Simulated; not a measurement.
rocksalt-structured NiBi

Level of theory: DFT, r²SCAN, scalar-relativistic, collinear spin; plane waves to 500 eV with PAW datasets, Γ-centred 10×10×10 mesh, 0.05 eV Gaussian smearing; PAW files: the program's generated set soft_2.

```
CELL_PARAMETERS angstrom
0.00000 2.70205 2.70205
2.70205 0.00000 2.70205
2.70205 2.70205 0.00000
ATOMIC_POSITIONS crystal
Ni 0.50000 0.50000 0.50000
Bi 0.00000 0.00000 0.00000
```

The structure was built from a prototype; whether the compound forms in it isn't claimed.

Magnetic state: non-magnetic, site spin moments none.

Cell and atoms are those of this level's equilibrium.

The cell has space group Fm-3m (read at 0.01 Å). In it the stress is 0.03, 0.03, 0.03, 0.00, 0.00, 0.00 GPa and the largest force component 0.000 eV/Å. Each change below starts from this cell, without further relaxation. Stress is in GPa, positive in compression, in the order xx, yy, zz, yz, xz, xy; energies are counted from the cell above and are free energies with the smearing's entropy, which match forces and stress in a metal.

Question: What happens when atom 2 (Bi) is moved by 0.20 Å along z?

Answer: The energy changes by 73.6 meV per cell, and the force on it along the shift is -0.815 eV/Å (−F/u = 4.08 eV/Å²). Stress: -0.12, -0.12, 5.14, 0.00, 0.00, 0.00.
```tsv
atom	Fx (eV/Å)	Fy	Fz
Ni1	0.000	0.000	0.815
Bi2	0.000	0.000	-0.815
```
In a harmonic crystal the energy would rise by −½F·u = ½ × 4.08 × 0.20² eV = 81.5 meV, close to the run's value; the rest is anharmonic or numerical.

Question: What stress follows from an engineering strain of 2 % in yz, atoms carried along?

Answer: 0.02, 0.11, 0.11, 0.03, 0.00, 0.00 GPa; the energy changes by -0.2 meV per cell.

Spin–orbit coupling, which matters for such heavy elements, is left out.

Cost: 3 timed runs behind this (r2SCAN single point; inputs of 2 atoms) took 40 s to 1.9 min of wall time each, on 2 threads of Arm Neoverse V2. Launch command: `dft run input.yaml --threads 2 --pin off --max-ram 2662MiB --backend cpu --events-out ev --progress --plain --runs-dir out`. The hosts were shared with other jobs. The program was a development build.
